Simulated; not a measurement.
Where the states of MoP lie

```cif
data_structure
_symmetry_space_group_name_H-M 'Fm-3m'
_symmetry_Int_Tables_number 225
_cell_length_a 4.9516
_cell_length_b 4.9516
_cell_length_c 4.9516
_cell_angle_alpha 90.000
_cell_angle_beta 90.000
_cell_angle_gamma 90.000
_cell_volume 121.40
loop_
_atom_site_label
_atom_site_type_symbol
_atom_site_symmetry_multiplicity
_atom_site_Wyckoff_symbol
_atom_site_fract_x
_atom_site_fract_y
_atom_site_fract_z
_atom_site_occupancy
Mo1 Mo 4 a 0.00000 0.00000 0.00000 1
P1 P 4 b 0.50000 0.00000 0.00000 1
```

The runs use the primitive cell with vectors (0.000, 2.476, 2.476), (2.476, 0.000, 2.476), (2.476, 2.476, 0.000) Å, to which the k mesh refers.

The structure comes from a relaxation in the same program, started in the rocksalt type, and has space group Fm-3m. Whether it is a known phase or the ground state wasn't checked.

Spin polarisation is left out, and whether a magnetic state lies lower isn't shown here.

Method: DFT, PBE, all-electron LAPW, scalar-relativistic.

Settings: a Γ-centred 12×12×12 k mesh, Fermi–Dirac smearing of 0.05 eV, basis error target 0.25 meV/atom, no spin polarisation.

States per eV and cell, averaged over 0.4 eV, from -6.0 to -0.6 eV, with energies (bin centres) from the Fermi level; empty bins are left out. The partial columns, the largest 5 alone, are projections on Löwdin-orthogonalised atomic shells (those that the program's projection atoms carry: the occupied ones and, for some elements, an empty d or f shell; other empty shells have no column), summed over atoms of an element. Weights on diffuse s and p shells depend on that basis and aren't pure angular character.

```json
{"E (eV)": "-5.9", "total": "1.28", "Mo 4d": "0.38", "P 3p": "0.76", "Mo 5s": "0.08", "P 3s": "0.03", "Mo 4p": "0.02"}
{"E (eV)": "-5.5", "total": "0.84", "Mo 4d": "0.21", "P 3p": "0.56", "Mo 5s": "0.03", "P 3s": "0.02", "Mo 4p": "0.02"}
{"E (eV)": "-5.1", "total": "2.71", "Mo 4d": "1.19", "P 3p": "1.43", "Mo 5s": "0.01", "P 3s": "0.03", "Mo 4p": "0.04"}
{"E (eV)": "-4.7", "total": "3.29", "Mo 4d": "1.75", "P 3p": "1.47", "Mo 5s": "0.01", "P 3s": "0.02", "Mo 4p": "0.02"}
{"E (eV)": "-4.3", "total": "1.94", "Mo 4d": "1.10", "P 3p": "0.79", "Mo 5s": "0.01", "P 3s": "0.01", "Mo 4p": "0.01"}
{"E (eV)": "-3.9", "total": "1.12", "Mo 4d": "0.64", "P 3p": "0.46", "Mo 5s": "0.00", "P 3s": "0.01", "Mo 4p": "0.01"}
{"E (eV)": "-3.5", "total": "0.74", "Mo 4d": "0.41", "P 3p": "0.31", "Mo 5s": "0.00", "P 3s": "0.00", "Mo 4p": "0.00"}
{"E (eV)": "-3.1", "total": "0.49", "Mo 4d": "0.27", "P 3p": "0.21", "Mo 5s": "0.00", "P 3s": "0.00", "Mo 4p": "0.00"}
{"E (eV)": "-2.7", "total": "0.26", "Mo 4d": "0.15", "P 3p": "0.11", "Mo 5s": "0.00", "P 3s": "0.00", "Mo 4p": "0.00"}
{"E (eV)": "-2.3", "total": "0.50", "Mo 4d": "0.30", "P 3p": "0.18", "Mo 5s": "0.00", "P 3s": "0.00", "Mo 4p": "0.00"}
{"E (eV)": "-1.9", "total": "0.89", "Mo 4d": "0.63", "P 3p": "0.23", "Mo 5s": "0.00", "P 3s": "0.01", "Mo 4p": "0.00"}
{"E (eV)": "-1.5", "total": "1.07", "Mo 4d": "0.83", "P 3p": "0.19", "Mo 5s": "0.01", "P 3s": "0.01", "Mo 4p": "0.00"}
{"E (eV)": "-1.1", "total": "1.20", "Mo 4d": "0.99", "P 3p": "0.15", "Mo 5s": "0.01", "P 3s": "0.02", "Mo 4p": "0.00"}
{"E (eV)": "-0.7", "total": "1.54", "Mo 4d": "1.31", "P 3p": "0.15", "Mo 5s": "0.02", "P 3s": "0.02", "Mo 4p": "0.00"}
```

(1) Which of the resolved shells contributes most within 0.3 eV of the Fermi level?

(2) Where is the centre of the filled Mo 4d states between -14 eV and the top of the filled states?

Results:

(1) Mo 4d, with 87 % of all states there; P 3p follows with 8 %.

(2) -3.61 eV from the Fermi level.

Run time: the run behind this (2 atoms in its input) took 15 s of wall time on one thread (processor not recorded). The command was `dft run input.yaml --threads 1 --pin off --max-ram 2048MiB --backend cpu --events-out ev --progress --plain --runs-dir out`. The program was a development build.
